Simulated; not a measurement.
All numbers below come from DFT PBE, scalar-relativistic, plane waves, PAW. All cells share a 420 eV cutoff and Γ-centred k meshes spaced about 0.3 Å⁻¹ or finer (0.25 for metals, 2π included). No spin polarisation.

Temperature and zero-point effects are left out.

Two forms of Ta3Si3N were relaxed alike.

A.

```
CELL_PARAMETERS angstrom
5.39561 0.00000 0.00000
-2.69781 4.67274 0.00000
0.00000 0.00000 4.06924
ATOMIC_POSITIONS crystal
Ta 0.33333 0.66667 0.50000
Ta 0.66667 0.33333 0.50000
Ta 0.00000 0.00000 0.50000
Si 0.35610 0.00000 0.00000
Si 0.00000 0.35610 0.00000
Si 0.64390 0.64390 0.00000
N 0.00000 0.00000 0.00000
```

B.

```
CELL_PARAMETERS angstrom
3.89357 2.24795 1.89381
-3.89357 2.24795 1.89381
0.00000 -4.49591 1.89381
ATOMIC_POSITIONS crystal
Ta 0.16781 0.55087 0.55087
Ta 0.55087 0.55087 0.16781
Ta 0.55087 0.16781 0.55087
Si 0.04815 0.70705 0.04815
Si 0.04815 0.04815 0.70705
Si 0.70705 0.04815 0.04815
N 0.18081 0.18081 0.18081
```

Question: Which would you expect to be lower, and how large is the difference?

Answer: B is lower, by 56 meV/atom. A has space group P-62m (No. 189), 14.7 Å³/atom and no gap on its mesh; B has space group R3m (No. 160), 14.2 Å³/atom and no gap. Counting Si or Ta atoms around N (for each partner element, those within 1.25 times its shortest distance or 1.15 times the sum of covalent radii, where it is the nearest in units of that sum or under 1.3; a plus sign parts groups by distance over the sum of covalent radii), A has N 2+3 and B has N 3+3. The denser one is the lower, and pressure would at first widen the difference. In A, Ta on a site of symmetry -6 has 6 Si at 2.68 Å and 6 Ta at 3.12 Å; around Si lie 1 N at 1.92 Å and 6 Ta at 2.68–2.80 Å; around N lie 3 Si at 1.92 Å and 2 Ta at 2.03 Å; 1 more site not described. In B, around Ta lie 1 N at 2.21 Å, 6 Si at 2.61–2.91 Å and 6 Ta at 2.98–3.08 Å; Si has 1 N at 2.08 Å, 6 Ta at 2.61–2.91 Å and 2 Si at 2.66 Å; N is surrounded by 3 Si at 2.08 Å and 3 Ta at 2.21 Å. Both come from trial cells of a structure search.

These runs have no spin–orbit coupling, which can matter for Ta. The zero gap of R3m may come from the functional, which often closes small gaps, or the cell may be a true semimetal. Trial moments fell under 0.15 μB along the way in P-62m and R3m; another start might hold them. With atoms moved at random, A and B came back.

Wall time of the runs, where recorded: PBE single point (4 runs, 7 atoms), 24 to 37 s each on one thread; PBE cell relaxation (2 runs, 7 atoms), 50 to 62 s each on one thread; PBE phonon run, 8.1 min on 3 threads. They ran on Intel Xeon Platinum 8259CL (Skylake/Cascade Lake). Launch command of the longest: `dft run input.yaml --threads 3 --pin off --max-ram 7680MiB --backend cpu --events-out ev --progress --plain --runs-dir out`. This isn't a like-for-like benchmark. The hosts were shared, and the program was a development build.
